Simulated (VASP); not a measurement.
Wanted: the native input for a VASP 6.6.1 run.

```
Task                   : relaxation of the atoms
Functional             : LDA
Potentials or basis    : VASP PAW LDA potentials, release 64 (Bi_d, Te, I)
Cutoff                 : 420 eV
k mesh                 : 8 × 8 × 6
Occupations            : gaussian, width 0.02 eV
Spin                   : non-collinear spin, zero start, spin-orbit coupling
Starting moments       : [[0.0, 0.0, 0.0], [0.0, 0.0, 0.0], [0.0, 0.0, 0.0]] μB
Further INCAR settings : ALGO = Normal; EDIFF = 1e-07; IBRION = 2; EDIFFG = -0.003; NSW = 40
```

The structure of BiTeI lies in POSCAR:

```
BiTeI
1.0
    4.3392000000      0.0000000000      0.0000000000
   -2.1696000000      3.7578574000      0.0000000000
    0.0000000000      0.0000000000      6.8540000000
Bi Te I
1 1 1
Direct
    0.0000000000      0.0000000000      0.9213350900
    0.6666666700      0.3333333300      0.6868790400
    0.3333333300      0.6666666700      0.2110858600
```

The cell was built by a generator and needn't be a form met in nature.

One way to write it, as run:

INCAR

```
SYSTEM = BiTeI
PREC = Accurate
ENCUT = 420
EDIFF = 1E-7
ISMEAR = 0
SIGMA = 0.02
LREAL = .False.
LASPH = .True.
NELM = 100
ALGO = Normal
ISIF = 2
LWAVE = .False.
LCHARG = .False.
MAGMOM = 0 0 0 0 0 0 0 0 0
LORBIT = 11
LSORBIT = .True.
GGA_COMPAT = .False.
IBRION = 2
NSW = 40
EDIFFG = -0.003
```

KPOINTS

```
Automatic mesh
0
Gamma
  8 8 6
  0 0 0
```

Potentials or basis: VASP PAW LDA potentials, release 64 (Bi_d, Te, I).

Command:

```bash
$ cat potpaw_LDA.64/Bi_d/POTCAR potpaw_LDA.64/Te/POTCAR potpaw_LDA.64/I/POTCAR > POTCAR
$ mpirun -np 1 vasp_ncl > vasp.out
```

It gave:

* Energy gained by relaxing: 19.1 meV/atom
* Ionic steps: 10
* Pressure after relaxing: -0.9 GPa
* Net moment: 0.00 μB per cell
* Valence electrons inside the program's atomic spheres: Bi 12.69; Te 3.35; I 4.27

Wall time 44 min on 1 thread of Intel(R) Xeon(R) Platinum 8488C (Sapphire Rapids) (shared host), peak memory 0.56 GiB.
